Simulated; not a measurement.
The elements of this relaxed trial crystal are hidden behind letters.

```
lattice vectors (Å)
   3.2447    0.0000    0.0000
   0.0000    3.2447    0.0000
   0.0000    0.0000    4.8294
fractional positions
X 0.5000 0.5000 0.5000
Z 0.0000 0.0000 0.0000
```

Theory: DFT PBE, scalar-relativistic, plane waves, PAW. Plane waves to 420 eV, an 18×18×12 mesh through Γ for the 2-atom cell and 0.10 eV Gaussian smearing; no spin polarisation.

```
Space group                                 : P4/mmm (No. 123)
Conventional cell                           : a = 3.245 Å, c = 4.829 Å
Volume per atom                             : 25.42 Å³
Density                                     : 11.48 g/cm³
Formation energy                            : +0.27 eV/atom
Gap on the 18×18×12 mesh of the 2-atom cell : 0 eV (a metal)
```

Energies are uncorrected and count from the elements' standard states at the same level.

Question: X is a lanthanide and Z is a d-block element of period 6. Which elements are they?

Answer: X = Yb, Z = Hf, so the formula is YbHf, here in the CuAu (L1_0) type. Density times volume gives a mean mass of 11.48 × 25.42/1.6605 = 175.7 u per atom, and this set has 175.8 u. Yb has 4 Yb at 3.24 Å and 8 Hf at 3.33 Å; Hf is surrounded by 4 Hf at 3.24 Å and 8 Yb at 3.33 Å. Other sets within the hints have nearly the same mass, so mass alone doesn't settle it; this one was computed.

Spin–orbit coupling, which can matter for Hf, is left out. The 4f shell of Yb is treated without a Hubbard U. Trial moments died out on the coarse mesh, so the last step has no spin; another magnetic start might hold. A structure relaxed within its symmetry needn't be a true minimum.

Wall times with 2 atoms in the input, where recorded: PBE single point (2 runs), 2.3 to 13 s each; PBE cell relaxation (2 runs), 14 s to 2.5 min each. They ran on one thread of Arm Neoverse V2. Launch command: `dft run input.yaml --threads 1 --pin off --max-ram 2560MiB --backend cpu --events-out ev --progress --plain --runs-dir out`. This isn't a like-for-like benchmark. The hosts were shared, and the program was a development build.
